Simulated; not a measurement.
This Be₃ZnTe₄ structure is the end of a relaxation. The cell was found from a structure generator's guess, not taken from experiment.

All numbers below come from DFT PBE, scalar-relativistic, plane waves, PAW. Cutoff 420 eV, Γ-centred mesh, Gaussian smearing, no spin polarisation.

```
CELL_PARAMETERS angstrom
5.79558 0.00000 0.00000
0.00000 5.79558 0.00000
0.00000 0.00000 5.79558
ATOMIC_POSITIONS crystal
Be 0.00000 0.50000 0.00000
Be 0.00000 0.00000 0.50000
Be 0.50000 0.00000 0.00000
Zn 0.50000 0.50000 0.50000
Te 0.23935 0.76065 0.76065
Te 0.23935 0.23935 0.23935
Te 0.76065 0.76065 0.23935
Te 0.76065 0.23935 0.76065
```

The zero of energy is the elements' standard structures at the same level; no fitted shifts are applied.

Problem. Find its symmetry and describe it.

Solution. P-43m (No. 215), with Be and Zn ordered on zinc blende sites. Conventional cell: a = 5.796 Å. Around Be lie 4 Te at 2.48 Å; Zn is surrounded by 4 Te at 2.62 Å; Te is surrounded by 3 Be at 2.48 Å and 1 Zn at 2.62 Å.

Problem. What is its formation energy per atom?

Solution. −0.367 eV/atom. A negative formation energy is needed for stability but isn't enough: competing phases decide.

Problem. Is it a metal?

Solution. No, the gap on the 6×6×6 mesh is 1.88 eV.

The last run used a 6×6×6 mesh for its 8-atom cell and Gaussian smearing of 0.02 eV. Spin–orbit coupling, which can matter for Te, is left out. Kohn–Sham gaps at this level usually fall short of measured ones. The missing spin–orbit coupling can work the other way here. The reference form of Te is held partly by dispersion forces, which this level lacks. A structure relaxed within its symmetry needn't be a true minimum.

Wall time of the runs with 8 atoms in the input, where recorded: PBE single point, 2.4 s; PBE cell relaxation, 12 s. They ran on 4 threads of Arm Neoverse V1. Launch command: `dft run input.yaml --threads 4 --pin off --max-ram 8192MiB --backend cpu --events-out ev --progress --plain --runs-dir out`. The times give a sense of scale, and aren't a controlled comparison. The hosts were shared, and the program was a development build.
